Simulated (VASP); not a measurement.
**SnS in VASP 6.6.1, single-point calculation**

INCAR

```
ENCUT = 520
NSW = 0
LWAVE = .FALSE.
EDIFF = 1E-7
IVDW = 12
ISMEAR = -1
LASPH = .TRUE.
ISIF = 2
IBRION = -1
GGA = PE
LREAL = .FALSE.
NBANDS = 12
LCHARG = .FALSE.
NELM = 89
ISPIN = 2
PREC = Accurate
SIGMA = 0.02
MAGMOM = -3 -3
```

KPOINTS

```
KPOINTS created by Atomic Simulation Environment
0
Gamma
8 8 8
0 0 0
```

POSCAR

```
Sn S
 1.0000000000000000
     0.0390051395000000    2.9135347076000002    2.9135347076000002
     2.9135347076000002    0.0390051395000000    2.9135347076000002
     2.9135347076000002    2.9135347076000002    0.0390051395000000
 Sn  S
   1   1
Cartesian
  0.0000000000000000  0.0000000000000000  0.0000000000000000
  2.9330372773499995  2.9330372773499995  2.9330372773500000
```

The recommended PBE PAW datasets give the neutral cell 20 valence electrons.

Command

```
mpirun -np 1 vasp_std
```

How does this run end, and what does it give?

It converged. Results: pressure -0.7 GPa; magnetic moment of the cell 0.00 μB.

OSZICAR

```
N       E                     dE             d eps       ncg     rms          rms(c)
DAV:   1     0.140515269233E+03    0.14052E+03   -0.95539E+03  3160   0.200E+03
DAV:   2     0.897459249467E+01   -0.13154E+03   -0.12990E+03  3248   0.433E+02
DAV:   3    -0.527943470254E+01   -0.14254E+02   -0.14041E+02  3784   0.122E+02
DAV:   4    -0.586730867769E+01   -0.58787E+00   -0.58105E+00  3656   0.248E+01
DAV:   5    -0.588740914006E+01   -0.20100E-01   -0.20054E-01  4392   0.453E+00    0.183E+01
DAV:   6    -0.866614329108E+01   -0.27787E+01   -0.21716E+00  3516   0.126E+01    0.745E+00
DAV:   7    -0.877431847376E+01   -0.10818E+00   -0.31704E-01  3440   0.620E+00    0.280E+00
DAV:   8    -0.877442594509E+01   -0.10747E-03   -0.38136E-02  3880   0.161E+00    0.136E+00
DAV:   9    -0.877393231796E+01    0.49363E-03   -0.45735E-03  3528   0.696E-01    0.536E-01
DAV:  10    -0.877364902145E+01    0.28330E-03   -0.13300E-03  3832   0.398E-01    0.123E-01
DAV:  11    -0.877377433224E+01   -0.12531E-03   -0.97737E-05  3636   0.129E-01    0.702E-02
DAV:  12    -0.877385983657E+01   -0.85504E-04   -0.16373E-04  3712   0.106E-01    0.394E-02
DAV:  13    -0.877386888526E+01   -0.90487E-05   -0.23042E-05  3648   0.447E-02    0.620E-03
DAV:  14    -0.877386909011E+01   -0.20485E-06   -0.88241E-06  4368   0.273E-02    0.273E-03
DAV:  15    -0.877386932477E+01   -0.23466E-06   -0.75622E-07  3496   0.894E-03    0.150E-03
DAV:  16    -0.877386932154E+01    0.32278E-08   -0.12437E-07  2600   0.236E-03
   1 F= -.94500988E+01 E0= -.94500988E+01  d E =-.562631E-07  mag=    -0.0000
```

On sound settings PBE gives a gap of 0.47 eV on its mesh and a pressure of 1.6 GPa for the intended cell.

The VASP run behind this (2 atoms in its input) took 47 s (wall time) on one MPI rank of Intel Xeon Platinum 8488C. The host was shared with other jobs.
